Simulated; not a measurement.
An ordered 4-atom cell of BaSrO2 on the rocksalt lattice (R-3m) at its r2SCAN geometry, in a plane-wave code. One HSE06 run serves as the base. The settings are then varied one at a time, some on purpose to values that make no sense. Doubtful ones may also carry a cap on iterations. All numbers are computed, and spin polarisation is off unless an edit sets a moment.

Base input:
```yaml
crystal:
  lattice:
    - [1.8879223864, 1.089992498, 6.2066652774]
    - [-1.8879223864, 1.089992498, 6.2066652774]
    - [0.0, -2.179984996, 6.2066652774]
  atoms:
    - { symbol: Sr, position: [1.0, 0.0, 0.0] }
    - { symbol: Ba, position: [0.5, 0.5, 0.5] }
    - { symbol: O, position: [0.2551846626, 0.2551846626, 0.2551846626] }
    - { symbol: O, position: [0.7448153374, 0.7448153374, 0.7448153374] }
kpoints:
  mp_grid: { grid: [4, 4, 4] }
hamiltonian:
  xc: hse06
scf:
  occupations: { method: fixed }
  n_extra_bands: 5
output:
  forces: true
  stress: true
  eigenvalues: true
```

Base results:
```
Basis set: ecut = 420 eV, 1491 PW (Γ), FFT grids on a1−a3, a2−a3, a3
Symmetry: 12 space group operations
Space group: R-3m (ITA 166)
k-points: 13 of 64
Exchange kernel: α = 0.2500, screened, ω = 0.2079 Å⁻¹, Wigner–Seitz truncation, v(0) = 1030.4378 eV·Å³, q-mesh 4×4×4
hybrid SCF converged: 2 outer / 11 inner (+2 warm-up)
Free energy (F): -10640.995033 eV
Fermi energy:    7.112280 eV
--- Forces (eV/Å), atoms counted from 1 ---
  atom   1  Sr      0.00000      0.00000      0.00000
  atom   2  Ba      0.00000      0.00000      0.00000
  atom   3  O       0.00000      0.00000    -0.05905
  atom   4  O       0.00000      0.00000      0.05905
--- Stress (GPa, compression-positive) ---
       -0.383738       0.000000       0.000000
        0.000000      -0.383738       0.000000
        0.000000       0.000000      -0.498115
  P = ⅓ Tr σ = -0.4219 GPa (-4.219 kbar)
```
The gap over this mesh is 3.999 eV.

Run as `dft run input.yaml --threads 4 --pin off --max-ram 3686MiB --backend cpu --events-out ev --progress --plain --runs-dir out`. It took 27 s on 4 threads of Arm Neoverse N1 (shared host); peak host memory 1.3 GiB.

Question: The input is altered as follows. How does the run end?
```yaml
hamiltonian:
  xc: { exchange: pbe, correlation: pbe, exx: { coeff: 0.75, omega: 0.1 } }
```

Answer: That is 75 % exact exchange, screened with ω = 0.1 1/Å, against HSE06's 25 % screened at 0.208 1/Å. The mean stress moves by -3.7 GPa and the gap on the mesh by +4.073 eV (to 8.072). Totals of different functionals aren't comparable. The program warns that on this mesh the truncation of the exchange isn't bounded, so part of the change can be an error of the mesh.
```
Exchange kernel: α = 0.7500, screened, ω = 0.1000 Å⁻¹, Wigner–Seitz truncation, v(0) = 3269.7875 eV·Å³, q-mesh 4×4×4
hybrid SCF converged: 3 outer / 21 inner (+2 warm-up)
Free energy (F): -10655.725171 eV
Fermi energy:    4.261948 eV
--- Forces (eV/Å), atoms counted from 1 ---
  atom   1  Sr      0.00000      0.00000      0.00000
  atom   2  Ba      0.00000      0.00000      0.00000
  atom   3  O       0.00000      0.00000    -0.08762
  atom   4  O       0.00000      0.00000      0.08762
--- Stress (GPa, compression-positive) ---
       -4.138839       0.000000       0.000000
        0.000000      -4.138839       0.000000
        0.000000       0.000000      -4.207954
  P = ⅓ Tr σ = -4.1619 GPa (-41.619 kbar)
```

Question: These lines are set or replaced. What follows?
```yaml
kpoints:
  mp_grid: { grid: [2, 2, 2] }
```

Answer: The free energy moves by -4.2 meV an atom, the mean stress by -0.5 GPa and the gap on the mesh by -0.007 eV (to 3.992). The mesh is too coarse.
Lines that differ from the base's log, and the results:
```
k-points: 4 of 8
Exchange kernel: α = 0.2500, screened, ω = 0.2079 Å⁻¹, Wigner–Seitz truncation, v(0) = 780.1306 eV·Å³, q-mesh 2×2×2
hybrid SCF converged: 2 outer / 11 inner (+3 warm-up)
Free energy (F): -10641.011908 eV
Fermi energy:    7.134191 eV
--- Forces (eV/Å), atoms counted from 1 ---
  atom   1  Sr      0.00000      0.00000      0.00000
  atom   2  Ba      0.00000      0.00000      0.00000
  atom   3  O       0.00000      0.00000    -0.11074
  atom   4  O       0.00000      0.00000      0.11074
--- Stress (GPa, compression-positive) ---
       -0.855098       0.000000       0.000000
        0.000000      -0.855098       0.000000
        0.000000       0.000000      -1.061879
  P = ⅓ Tr σ = -0.9240 GPa (-9.240 kbar)
--- Band table (eV) ---
  k-point 0: bands = […, 5.1926, 5.9060, 5.9060, 7.0020, 7.0020, 7.0661, 12.4064, 13.6187, 14.1753, 14.1753, …]
  k-point 1: bands = […, 5.9932, 6.1812, 6.1822, 6.3694, 6.6164, 6.8902, 12.2459, 13.6261, 15.6337, 15.9706, …]
  k-point 2: bands = […, 5.1451, 5.8889, 5.9127, 7.0690, 7.0806, 7.1342, 11.1266, 14.6306, 15.6124, 16.8238, …]
  k-point 3: bands = […, 5.8040, 6.1767, 6.3736, 6.3736, 6.4460, 6.4460, 13.2017, 14.4176, 14.6726, 14.7868, …]
```

Question: These lines are set or replaced. What follows?
```yaml
hamiltonian:
  xc: { exchange: pbe, correlation: pbe, exx: { coeff: 0.3, omega: 0.3 } }
```

Answer: That is 30 % exact exchange, screened with ω = 0.3 1/Å, against HSE06's 25 % screened at 0.208 1/Å. The mean stress moves by -0.3 GPa and the gap on the mesh by -0.012 eV (to 3.987). Totals of different functionals aren't comparable.
```
Exchange kernel: α = 0.3000, screened, ω = 0.3000 Å⁻¹, Wigner–Seitz truncation, v(0) = 502.3725 eV·Å³, q-mesh 4×4×4
hybrid SCF converged: 2 outer / 11 inner (+2 warm-up)
Free energy (F): -10642.259743 eV
Fermi energy:    7.074957 eV
--- Forces (eV/Å), atoms counted from 1 ---
  atom   1  Sr      0.00000      0.00000      0.00000
  atom   2  Ba      0.00000      0.00000      0.00000
  atom   3  O       0.00000      0.00000    -0.05978
  atom   4  O       0.00000      0.00000      0.05978
--- Stress (GPa, compression-positive) ---
       -0.657419       0.000000       0.000000
        0.000000      -0.657419       0.000000
        0.000000       0.000000      -0.772491
  P = ⅓ Tr σ = -0.6958 GPa (-6.958 kbar)
--- Band table (eV; the first three rows and the last of 13) ---
  k-point 0: bands = […, 5.1526, 5.8742, 5.8742, 6.9623, 6.9623, 6.9916, 12.3652, 13.5494, 14.1193, 14.1193, …]
  k-point 1: bands = […, 5.5978, 5.9641, 6.1279, 6.6684, 6.7333, 6.7507, 12.7721, 14.1008, 14.3654, 14.8261, …]
  k-point 2: bands = […, 5.9434, 6.1247, 6.1381, 6.3285, 6.5779, 6.8286, 12.1626, 13.6072, 15.5927, 15.9495, …]
  k-point 12: bands = […, 5.7577, 6.1190, 6.3423, 6.3423, 6.4077, 6.4077, 13.1328, 14.3920, 14.6171, 14.7584, …]
```

The runs are scalar-relativistic, without spin-orbit coupling.

The stress of a hybrid is loosely converged in these runs.

The meshes of the hybrids are coarse, so their gaps aren't converged to the digits shown.
